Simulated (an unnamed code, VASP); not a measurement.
In in VASP and in the unnamed code

INCAR

```
PREC = Accurate
ENCUT = 600
EDIFF = 1E-7
ISMEAR = -1
SIGMA = 0.05
LREAL = F
LASPH = T
NELM = 60
ALGO = Normal
ISIF = 3
LWAVE = F
LCHARG = F
GGA = PE
IBRION = 2
NSW = 100
EDIFFG = -0.005
```

The input KPOINTS:

```
Automatic mesh
0
Gamma
  15 15 15
```

File POSCAR:

```
In
1.0
    0.0000000000      2.1394200102      2.1394200102
    2.1394200102      0.0000000000      2.1394200102
    2.1394200102      2.1394200102      0.0000000000
In
1
Direct
    0.0000000000      0.0000000000      0.0000000000
```

Input for the unnamed code:

```yaml
crystal:
  lattice:
    - [0.0, 2.1394200102, 2.1394200102]
    - [2.1394200102, 0.0, 2.1394200102]
    - [2.1394200102, 2.1394200102, 0.0]
  atoms:
    - { symbol: In, position: [0.0, 0.0, 0.0] }
kpoints:
  mp_grid: { grid: [15, 15, 15] }
scf:
  occupations: { method: fermi_dirac, width: 0.05 }
hamiltonian:
  xc: pbe
  pseudopotentials: { kind: paw }
output:
  forces: true
  stress: true
relax:
  f_tol: 0.005
  max_steps: 80
  cell: {}
```

Alike in both runs: task relaxation of cell and atoms; functional PBE; k mesh 15 × 15 × 15; occupations fermi-dirac, width 0.05 eV; no spin polarisation.

|  | VASP | unnamed code |
| --- | --- | --- |
| version | VASP 6.6.1 | unnamed code |
| potentials or method | VASP PAW PBE potentials, release 64 (In_d) | PAW with the unnamed code's default frozen-core files, scalar-relativistic |
| plane-wave cutoff (eV) | 600 | 420 |
| valence electrons in the cell | 13 | 13 |

```csv
,VASP,unnamed code,unnamed code less VASP
relaxed volume (Å³/atom),27.50,27.50,-0.007
relaxed cell length with the largest relative difference (Å),3.388,3.388,-0.0003
energy change over the relaxation (meV/atom),-496,-497,-0.3
```

Caveats: the volume moved by over 15 % (VASP).

Cost of the runs:

- unnamed code: 15 s of wall time on 1 thread of an Arm Neoverse V1, started by `dft run input.yaml --threads 1 --pin off --max-ram 2048MiB --backend cpu --events-out ev --progress --plain --runs-dir out`.

Each time is that of a single run on a shared host, so it is rough. The unnamed code's time covers its whole relaxation, of 9 steps. The unnamed code was a development build.
